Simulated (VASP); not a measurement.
# Which native defect does WC (Qusongite) form most easily?

Aim: formation energies of the vacancies and antisites of WC (Qusongite), in the two limits of its composition. The start is a cell from a database of measured crystal structures.

Program: VASP 6.6.1. Level of theory: PBEsol; plane waves and PAW (W, C), in the first sound run; inputs show where later runs differ. Results are calculated unless marked as measured.

## Step 1: The host crystal

Symmetry: P-6m2, No. 187, hexagonal system. Conventional cell: a = 2.907 Å, b = 2.907 Å, c = 2.837 Å, α = 90.00°, β = 90.00°, γ = 120.00°. Nearest to W lie 6 C at 2.20 Å. C has 6 W at 2.20 Å nearest. Farther neighbours are not listed.

Structure file:

```xyz
2
Lattice="2.9065 0.0000 0.0000 -1.4532 2.5171 0.0000 0.0000 0.0000 2.8366" Properties=species:S:1:pos:R:3 pbc="T T T"
W     0.0000    0.0000    0.0000
C     1.4533    0.8390    1.4183
```

## Step 2: The host at zero pressure

First cell and atoms are relaxed at a raised cutoff, so that later runs start from this functional's own cell.

INCAR

```
SYSTEM = WC
PREC = Accurate
ENCUT = 520
EDIFF = 1E-06
NELM = 120
ISMEAR = 0
SIGMA = 0.05
LREAL = .FALSE.
ALGO = Normal
GGA = PS
NBANDS = 11
LASPH = .TRUE.
LORBIT = 11
LWAVE = .FALSE.
LCHARG = .FALSE.
KPAR = 8
IBRION = 2
NSW = 40
ISIF = 3
EDIFFG = -0.02
POTIM = 0.4
```

POSCAR

```
WC
1.0
    2.9065000000      0.0000000000      0.0000000000
   -1.4532500000      2.5171028361      0.0000000000
    0.0000000000      0.0000000000      2.8366000000
W C
1 1
Direct
    0.0000000000      0.0000000000      0.0000000000
    0.6666666667      0.3333333333      0.5000000000
```

KPOINTS

```
Automatic mesh
0
Gamma
7 7 7
0 0 0
```

The projector-augmented-wave data sets are W and C (PBE family, release 64).

Run with:

```console
> mpirun -np 8 vasp_std
```

The log of the run:

```text
[banner, memory and clock lines left out]
running    8 mpi-ranks, on    1 nodes
 distrk:  each k-point on    1 cores,    8 groups
 distr:  one band on    1 cores,    1 groups

 POSCAR found type information on POSCAR W C
 POSCAR found :  2 types and       2 ions
|                                                                             |
|           W    W    AA    RRRRR   N    N  II  N    N   GGGG   !!!           |
|           W    W   A  A   R    R  NN   N  II  NN   N  G    G  !!!           |
|           W    W  A    A  R    R  N N  N  II  N N  N  G       !!!           |
|           W WW W  AAAAAA  RRRRR   N  N N  II  N  N N  G  GGG   !            |
|           WW  WW  A    A  R   R   N   NN  II  N   NN  G    G                |
|           W    W  A    A  R    R  N    N  II  N    N   GGGG   !!!           |
|                                                                             |
|     For optimal performance we recommend to set                             |
|       NCORE = 2 up to number-of-cores-per-socket                            |
|     NCORE specifies how many cores store one orbital (NPAR=cpu/NCORE).      |
|     This setting can greatly improve the performance of VASP for DFT.       |
|     The default, NCORE=1 might be grossly inefficient on modern             |
|     multi-core architectures or massively parallel machines. Do your        |
|     Unfortunately you need to use the default for GW and RPA                |
|     calculations (for HF NCORE is supported but not extensively tested      |
|     yet).                                                                   |
|                                                                             |

|                                                                             |
|               ----> ADVICE to this user running VASP <----                  |
|                                                                             |
|     You enforced a specific xc type in the INCAR file but a different       |
|     [... a line on the potential file left out ...]
|     I HOPE YOU KNOW WHAT YOU ARE DOING!                                     |
|                                                                             |

 LDA part: xc-table for (Slater+PW92), standard interpolation
 POSCAR, INCAR and KPOINTS ok, starting setup
 FFT: planning ... GRIDC
 FFT: planning ... GRID_SOFT
 FFT: planning ... GRID
 WAVECAR not read
 entering main loop
       N       E                     dE             d eps       ncg     rms          rms(c)
DAV:   1     0.201651690101E+02    0.20165E+02   -0.49851E+03   704   0.817E+02
DAV:   2    -0.250990236665E+02   -0.45264E+02   -0.43114E+02   832   0.198E+02
DAV:   3    -0.269452494649E+02   -0.18462E+01   -0.18290E+01   854   0.335E+01
DAV:   4    -0.269565593642E+02   -0.11310E-01   -0.11306E-01   776   0.302E+00
DAV:   5    -0.269566068130E+02   -0.47449E-04   -0.47448E-04   835   0.197E-01    0.345E+01
DAV:   6    -0.241085341670E+02    0.28481E+01   -0.12576E+01   835   0.216E+01    0.115E+01
DAV:   7    -0.240222343191E+02    0.86300E-01   -0.61819E-01   716   0.620E+00    0.841E+00
DAV:   8    -0.239800729067E+02    0.42161E-01   -0.11276E-01   776   0.249E+00    0.206E+00
DAV:   9    -0.239745389894E+02    0.55339E-02   -0.14412E-02   743   0.771E-01    0.120E-01
DAV:  10    -0.239744728238E+02    0.66166E-04   -0.10606E-03   813   0.276E-01    0.183E-01
DAV:  11    -0.239744453223E+02    0.27501E-04   -0.20432E-04   933   0.950E-02    0.192E-02
DAV:  12    -0.239744415014E+02    0.38209E-05   -0.96365E-06   767   0.225E-02    0.452E-03
DAV:  13    -0.239744411302E+02    0.37116E-06   -0.66223E-07   388   0.623E-03
   1 F= -.23974441E+02 E0= -.23974034E+02  d E =-.239744E+02
 curvature:   0.00 expect dE= 0.000E+00 dE for cont linesearch  0.000E+00
 trial: gam= 0.00000 g(F)=  0.186E-48 g(S)=  0.135E-01 ort = 0.000E+00 (trialstep = 0.100E+01)
 search vector abs. value=  0.135E-01
 bond charge predicted
       N       E                     dE             d eps       ncg     rms          rms(c)
DAV:   1    -0.239723151418E+02    0.21264E-02   -0.35682E-01   704   0.492E+00    0.218E+00
DAV:   2    -0.239678103246E+02    0.45048E-02   -0.34631E-03   827   0.518E-01    0.114E+00
DAV:   3    -0.239660481497E+02    0.17622E-02   -0.31705E-03   779   0.420E-01    0.326E-02
DAV:   4    -0.239660512902E+02   -0.31405E-05   -0.36529E-05   776   0.454E-02    0.211E-02
DAV:   5    -0.239660540998E+02   -0.28096E-05   -0.94305E-06   832   0.190E-02    0.372E-03
DAV:   6    -0.239660544076E+02   -0.30781E-06   -0.29874E-07   421   0.464E-03
   2 F= -.23966054E+02 E0= -.23965660E+02  d E =0.838672E-02
 trial-energy change:    0.008387  1 .order    0.008628   -0.013496    0.030752
 step:   0.3120(harm=  0.3050)  dis= 0.00000  next Energy=   -23.976554 (dE=-0.211E-02)
 bond charge predicted
       N       E                     dE             d eps       ncg     rms          rms(c)
DAV:   1    -0.239795760684E+02   -0.13522E-01   -0.16607E-01   704   0.332E+00    0.149E+00
DAV:   2    -0.239774307085E+02    0.21454E-02   -0.16242E-03   824   0.350E-01    0.793E-01
DAV:   3    -0.239765762827E+02    0.85443E-03   -0.15370E-03   770   0.289E-01    0.230E-02
DAV:   4    -0.239765764072E+02   -0.12448E-06   -0.18796E-05   779   0.323E-02    0.144E-02
DAV:   5    -0.239765755958E+02    0.81145E-06   -0.42212E-06   815   0.131E-02
   3 F= -.23976576E+02 E0= -.23976175E+02  d E =-.213447E-02
 curvature:  -0.15 expect dE=-0.147E-05 dE for cont linesearch -0.126E-07
 trial: gam=-0.00176 g(F)=  0.825E-49 g(S)=  0.966E-05 ort = 0.334E-04 (trialstep = 0.862E+00)
 search vector abs. value=  0.958E-05
 reached required accuracy - stopping structural energy minimisation
```

Run time: 7.8 s. Hardware: 8 MPI ranks of Intel Xeon Platinum 8259CL at 2.50GHz (Skylake/Cascade Lake), shared host; peak memory 1.2 GiB; 47 s of CPU time.

The logs omit lines about the potential files and the build; timing stands in the text.

OUTCAR, selected parts (step 2):

```text
ion  position               nearest neighbor table
   1  0.000  0.000  0.000-   2 2.20   2 2.20   2 2.20   2 2.20   2 2.20   2 2.20
   2  0.667  0.333  0.500-   1 2.20   1 2.20   1 2.20   1 2.20   1 2.20   1 2.20

  LATTYP: Found a hexagonal cell.
 ALAT       =     2.9065000000
 C/A-ratio  =     0.9759504559

 Subroutine GETGRP returns: Found 12 space group operations
 (whereof 12 operations were pure point group operations)

The static configuration has the point symmetry D_3h.

 Found     32 irreducible k-points:

   k-points           NKPTS =     32   k-points in BZ     NKDIM =     32   number of bands    NBANDS=     11

   dimension x,y,z NGX =    24 NGY =   24 NGZ =   24
   dimension x,y,z NGXF=    48 NGYF=   48 NGZF=   48

   ENCUT  =  520.0 eV  38.22 Ry    6.18 a.u.   5.40  5.40  5.27*2*pi/ulx,y,z

   NELECT =      10.0000    total number of electrons

 k-points in reciprocal lattice and weights: Automatic mesh
   0.00000000  0.00000000  0.00000000       0.003
   0.14285714  0.00000000  0.00000000       0.017
   0.28571429  0.00000000  0.00000000       0.017
   0.42857143 -0.00000000  0.00000000       0.017
   0.14285714  0.14285714  0.00000000       0.017
   0.28571429  0.14285714  0.00000000       0.035
   0.42857143  0.14285714  0.00000000       0.017
   0.28571429  0.28571429  0.00000000       0.017
   0.00000000  0.00000000  0.14285714       0.006
[...]
0.42857143  0.14285714  0.42857143       0.035
   0.28571429  0.28571429  0.42857143       0.035

 average (electrostatic) potential at core
       1 -36.9361       2 -46.2284

 E-fermi :   8.3600

 k-point     1 :       0.0000    0.0000    0.0000
  band No.  band energies     occupation
      1      -6.2263      2.00000
      2       3.8843      2.00000
      3       4.9031      2.00000
      4       4.9031      2.00000
      5       8.4306      0.04575
      6      11.4940      0.00000
      7      11.4940      0.00000
      8      13.9987      0.00000
      9      13.9987      0.00000
    ...

 k-point     2 :       0.1429    0.0000    0.0000
  band No.  band energies     occupation
      1      -5.7207      2.00000
      2       3.7228      2.00000
      3       4.5866      2.00000
      4       5.3981      2.00000
      5       7.1761      2.00000
      6      11.3105      0.00000
      7      12.8986      0.00000
      8      13.0458      0.00000
      9      13.6555      0.00000
     10      16.2888      0.00000
    ...

 k-point     3 :       0.2857    0.0000    0.0000
  band No.  band energies     occupation
      1      -4.4356      2.00000
      2       2.3463      2.00000
      3       5.0554      2.00000
      4       5.6125      2.00000
      5       6.6098      2.00000
      6      10.9237      0.00000
      7      11.9272      0.00000
      8      13.0825      0.00000
      9      14.5595      0.00000
     10      18.1744      0.00000
    ...

  Total       -0.0116817     -0.0116817      0.0150882      0.0000000     -0.0000000      0.0000000
  in kB       -0.9097259     -0.9097259      1.1750162      0.0000000     -0.0000000      0.0000000
  external PRESSURE =      -0.2148118 kB  Pullay stress =       0.0000000 kB

  energy-cutoff  :      520.00
  volume of cell :       20.57
      direct lattice vectors                 reciprocal lattice vectors
     2.898844734  0.000000000  0.000000000     0.344965009  0.199165641 -0.000000000
    -1.449422367  2.510473181  0.000000000    -0.000000000  0.398331282 -0.000000000
     0.000000000  0.000000000  2.826987799     0.000000000  0.000000000  0.353733398

 POSITION                                       TOTAL-FORCE (eV/Angst)
 -----------------------------------------------------------------------------------
     -1.44942      2.51047      0.00000         0.000000      0.000000      0.000000
      1.44942      0.83682      1.41349        -0.000000     -0.000000      0.000000
 -----------------------------------------------------------------------------------
    total drift:                               -0.000000      0.000000      0.000000

  FREE ENERGIE OF THE ION-ELECTRON SYSTEM (eV)
  ---------------------------------------------------
  free  energy   TOTEN  =       -23.9765755958 eV

  energy  without entropy=      -23.9757744574  energy(sigma->0) =      -23.97617503

 reached required accuracy - stopping structural energy minimisation

 total charge
# of ion       s       p       d       tot
------------------------------------------
    1        0.628   0.901   4.407   5.936
    2        0.850   1.564   0.000   2.414
--------------------------------------------------
tot          1.478   2.464   4.407   8.350

[... 3 further parts left out ...]
```

CONTCAR:

```
WC
   1.00000000000000
     2.8988447340092174    0.0000000000000000    0.0000000000000000
    -1.4494223670046087    2.5104731812792513    0.0000000000000000
     0.0000000000000000    0.0000000000000000    2.8269877987983509
  W               C
     1     1
Direct
     0.0000000000000000    1.0000000000000000    0.0000000000000000
     0.6666666667000030    0.3333333332999970    0.5000000000000000
```

The k-mesh is coarse for a metal. The PAW data sets were made with PBE, which is usual practice but a small mismatch for other functionals. The data set W keeps the semicore shell frozen, which is cheaper and a little less accurate. The run keeps the 12 symmetry operations of its start, so it cannot find a distortion of lower symmetry.

Relaxation path:

```csv
step,energy less that of the first step (eV),largest force (eV/Å),pressure (GPa),volume (Å³)
1,0.0000,0.0000,-3.70,20.75
2,0.0084,0.0000,8.63,20.18
3,-0.0021,0.0000,-0.02,20.57
```

```csv
"conventional cell, symmetrised",before,after,change
a (Å),2.907,2.899,-0.3 %
b (Å),2.907,2.899,-0.3 %
c (Å),2.837,2.827,-0.3 %
volume (Å³/atom),10.38,10.29,-0.9 %
```

Final coordinates:

```xyz
2
Lattice="2.8988 0.0000 0.0000 -1.4494 2.5105 0.0000 0.0000 0.0000 2.8270" Properties=species:S:1:pos:R:3 pbc="T T T"
W     0.0000    0.0000    0.0000
C     1.4494    0.8368    1.4135
```

Numbers from this step:

- electronic cycles: 24
- electrons: 10
- free energy (TOTEN): -23.98 eV
- energy at zero smearing: -23.98 eV
- Fermi energy: 8.36 eV
- labelled metallic, from the levels on this mesh: yes

The run ended after 3 ionic steps, 0.002 eV below its first step, once forces and stress met EDIFFG = -0.02.

(Continued in part 2 of 7.)

[Lines on the potential files, build, host, timing and source positions are cut from VASP's logs without a mark.]

[Logs are printed without paths, hosts, clocks, repeated set-up lines and the standing remarks that a program may print on its own settings, such as how far it seeks lower states.]

[Hosts, paths, dates, database ids (printed as entryN), source tags and the programs' standing remarks are cut or masked in the printed files.]

[In band tables of VASP the shares of atoms and orbitals are scaled to a sum of 1 inside the atoms' spheres.]

[Runs that stopped without an error message from VASP are left out.]
